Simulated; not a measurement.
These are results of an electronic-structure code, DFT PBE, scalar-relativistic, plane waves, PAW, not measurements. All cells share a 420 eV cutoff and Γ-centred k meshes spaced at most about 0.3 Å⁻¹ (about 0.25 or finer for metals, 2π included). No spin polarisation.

Each guess is relaxed in cell and atoms at zero pressure, on a coarse mesh first where it starts far from rest and then on a converged one. The steps can't lower the symmetry of the start, but it can rise. Energies are static (0 K, no zero-point motion).

Two unrelaxed guesses for ZrAl₃N₄:

A.

```
CELL_PARAMETERS angstrom
4.71637 0.00000 0.00000
0.00000 4.71637 0.00000
0.00000 0.00000 4.71637
ATOMIC_POSITIONS crystal
Zr 0.00000 0.00000 0.00000
Al 0.50000 0.00000 0.50000
Al 0.50000 0.50000 0.00000
Al 0.00000 0.50000 0.50000
N 0.00000 0.50000 0.00000
N 0.50000 0.50000 0.50000
N 0.00000 0.00000 0.50000
N 0.50000 0.00000 0.00000
```

B.

```
CELL_PARAMETERS angstrom
4.71637 0.00000 0.00000
0.00000 4.71637 0.00000
0.00000 0.00000 4.71637
ATOMIC_POSITIONS crystal
Zr 0.50000 0.50000 0.50000
Al 0.00000 0.50000 0.00000
Al 0.50000 0.00000 0.00000
Al 0.00000 0.00000 0.50000
N 0.00000 0.00000 0.00000
N 0.50000 0.00000 0.50000
N 0.00000 0.50000 0.50000
N 0.50000 0.50000 0.00000
```

Problem. Which guess leads to the lower structure, and by how much?

Solution. Both fall into one structure. A: Pm-3m at 13.1 Å³/atom → Pm-3m at 9.9 Å³/atom; B: Pm-3m at 13.1 Å³/atom → Pm-3m at 9.9 Å³/atom. Conventional cell: a = 4.289 Å. Zr has 6 N at 2.14 Å and 12 Al at 3.03 Å; Al is surrounded by 6 N at 2.14 Å, 4 Zr at 3.03 Å and 8 Al at 3.03 Å; N on a site of symmetry 4/mmm has 2 Zr at 2.14 Å and 4 Al at 2.14 Å; N on a site of symmetry m-3m is surrounded by 6 Al at 2.14 Å.

Space group Pm-3m (No. 221). a = 4.289 Å, b = 4.289 Å, c = 4.289 Å, α = 90.00°, β = 90.00°, γ = 90.00°
```
atom  site  symmetry       x       y       z
  Zr    1a      m-3m  0.0000  0.0000  0.0000
  Al    3c    4/mm.m  0.5000  0.0000  0.5000
   N    3d    4/mm.m  0.0000  0.5000  0.0000
   N    1b      m-3m  0.5000  0.5000  0.5000
```

Ends held by symmetry can be saddle points. This end isn't the lowest form computed: that has Zr and Al ordered on rock salt sites, space group P4/mmm (No. 123) and lies 129 meV/atom below it. The cell is a metal run without spin; a magnetic state may lie lower. Some candidate types were left out of the draw beforehand, so a known form may be missing.
